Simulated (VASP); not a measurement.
CuPt:

```
Cu Pt
1.0
     2.77261    0.00000    0.00000
     0.00000    2.77261    0.00000
     0.00000    0.00000    7.19640
Cu Pt
2 2
Direct
  0.00000 0.50000 0.38971
  0.50000 0.00000 0.61029
  0.00000 0.50000 0.85756
  0.50000 0.00000 0.14244
```

The cell was built by a generator and needn't be a form met in nature.

* Program: VASP 6.6.1
* Task: relaxation of cell and atoms
* Functional: AM05
* Potentials or basis: VASP PAW PBE potentials, release 64 (Cu, Pt)
* Cutoff: 600 eV
* k mesh: 7 × 7 × 3
* Occupations: fermi-dirac, width 0.05 eV
* Spin: no spin polarisation

At the start: pressure -10.2 GPa; volume 13.83 Å³/atom.

**Question.** How do energy, volume and symmetry change on relaxing?

**Answer.** Over 23 steps the energy falls by 23.8 meV/atom and the volume is 13.17 Å³/atom (-4.8 %); space group P4/nmm (No. 129, to 0.05 Å).

The path:
```tsv
step	energy change (eV)	largest force (eV/Å)	pressure (GPa)	volume (Å³)
1	0.0000	0.0765	-10.15	55.32
2	0.1770	0.4322	23.00	48.60
3	-0.0910	0.0914	-0.28	52.69
4	-0.0911	0.0962	0.11	52.62
5	-0.0935	0.0313	0.09	52.61
6	-0.0945	0.0474	0.11	52.60
7	-0.0948	0.0285	-0.20	52.67
8	-0.0949	0.0232	-0.25	52.70
9	-0.0950	0.0174	0.13	52.64
10	-0.0950	0.0175	0.07	52.63
11	-0.0950	0.0162	0.22	52.62
12	-0.0950	0.0182	0.18	52.63
13	-0.0951	0.0063	0.11	52.65
14	-0.0951	0.0087	0.07	52.66
15	-0.0951	0.0075	0.14	52.66
16	-0.0951	0.0097	0.15	52.66
17	-0.0950	0.0052	-0.15	52.71
18	-0.0951	0.0057	-0.05	52.68
19	-0.0951	0.0066	-0.03	52.67
20	-0.0951	0.0071	-0.01	52.67
21	-0.0951	0.0060	0.07	52.67
22	-0.0951	0.0056	0.05	52.67
23	-0.0951	0.0042	0.05	52.68
```

Final structure:
```
CELL_PARAMETERS angstrom
2.70707 0.00000 0.00000
0.00000 2.70707 0.00000
0.00000 0.00000 7.18822
ATOMIC_POSITIONS crystal
Cu 0.00000 0.50000 0.38994
Cu 0.50000 0.00000 0.61006
Pt 0.00000 0.50000 0.85786
Pt 0.50000 0.00000 0.14214
```

Caveat: the PAW data sets were made with another functional, which shifts forces and pressure a little.

Cost: the AM05 cell relaxation behind this (4 atoms in its input) took 6.5 min of wall time on one MPI rank of AMD EPYC 9R45 (Zen 5). Launch command: `mpirun -np 1 vasp_std > vasp.out`. The host was shared, so the time is rough.
